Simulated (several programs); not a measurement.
## Many methods on one cell: CuScO2 (ordering on rocksalt)

An ordered 4-atom cell of CuScO2 on the rocksalt lattice (R-3m), relaxed with r2SCAN in the unnamed code, was computed with several methods. The symmetry is R-3m (No. 166, trigonal); a = 3.177 Å, c = 14.775 Å in the conventional setting, 10.76 Å³ an atom. Cu is surrounded by 6 O at 2.30 Å; Sc is surrounded by 6 O at 2.13 Å; O is surrounded by 3 Sc at 2.13 Å and 3 Cu at 2.30 Å. The cell comes from a prototype generator: it can be a known phase or a hypothetical one. Spin polarisation is off.

```
Cu Sc O
1.0
     1.58846    0.91710    4.92488
    -1.58846    0.91710    4.92488
     0.00000   -1.83420    4.92488
Cu Sc O
1 1 2
Cartesian
  1.5885 0.9171 4.9249
  0.0000 0.0000 7.3873
  0.0000 0.0000 3.5369
  0.0000 0.0000 11.2377
```

Gaps and times are for a single point on this cell; volume and bulk modulus come from each method's own relaxation or energy curve at fixed shape, which is too stiff where a cell has free coordinates or axes. Times are rough, from shared hosts (Arm Neoverse V1; Arm Neoverse V2), and each method has its own mesh and cell size. A dagger marks a closed or tiny gap in a crystal that DFT finds insulating: a failure of the method or a wrong SCF state. A double dagger marks a value from a curve with shape and coordinates held. PM7 (MOPAC), GFN1-xTB (tblite) treat a cluster of cells at its zone centre, which samples few k points: where these miss a band edge, the gap comes out too large for that reason alone. Gaps from k meshes are read at a limited set of points (mesh, symmetry points, PBE's band edges), so each method's own least gap may be somewhat smaller. xTB and the PM methods were fitted mostly to molecules, and can miss a solid's gap by electronvolts. Minimal bases can be far off for gaps. Times of the plane-wave rungs are withheld (a dash), since they come from other jobs, hosts and meshes; the meshes of hybrids and Hartree-Fock don't converge their gaps to the digits shown. GLLB-SC's gap includes the derivative discontinuity. d marks a direct gap, i an indirect one (no mark: not told apart), a dash a value that wasn't computed or didn't pass its checks.

```csv
method,kind,gap (eV),own volume (Å³/atom),bulk modulus (GPa),atoms computed,processor time
PBEsol,semilocal,–,10.50,–,4,–
"light PBE (260 eV, its own mesh)",light plane-wave,1.09 i,–,–,4,1.5 s
LDA,semilocal,0.92 i,10.08,–,4,–
PBE,semilocal,0.92 i,11.09,160‡,4,–
GFN1-xTB (tblite),tight binding,0.00†,10.76‡,96‡,cluster,–
r2SCAN,semilocal,1.36 i,10.76,179‡,4,–
PBE/single zeta (GPAW),small basis,0.38 i,–,–,4,–
GLLB-SC (GPAW),model potential,2.67,–,–,4,–
PM7 (MOPAC),semi-empirical,3.71,–,–,cluster,–
PBE/SZV (CP2K),small basis,0.93 i,11.15‡,171‡,4,–
LC-ωPBE,hybrid,8.36 i,–,–,4,–
PBE/DZVP (CP2K),small basis,0.99 i,11.06‡,162‡,4,–
PBE0,hybrid,3.65 i,–,–,4,–
Hartree-Fock,exact exchange,12.95 i,–,–,4,–
HSE06,hybrid,2.91 i,10.95,–,4,–
DDH-PBE0,hybrid,2.49 i,–,–,4,–
```

Against HSE06 (2.91 eV) and with closed or daggered gaps left aside, the nearest gap at the points sampled is that of GLLB-SC (GPAW) (-0.24 eV) and the farthest that of Hartree-Fock (+10.04 eV). HSE06 is only a yardstick of convenience, and nearness to it can be luck.

Volumes against r2SCAN's: PBEsol -2.4 %, LDA -6.3 %, PBE +3.1 %, HSE06 +1.8 %.

Runs without a result: GFN2-xTB (tblite) (single point).
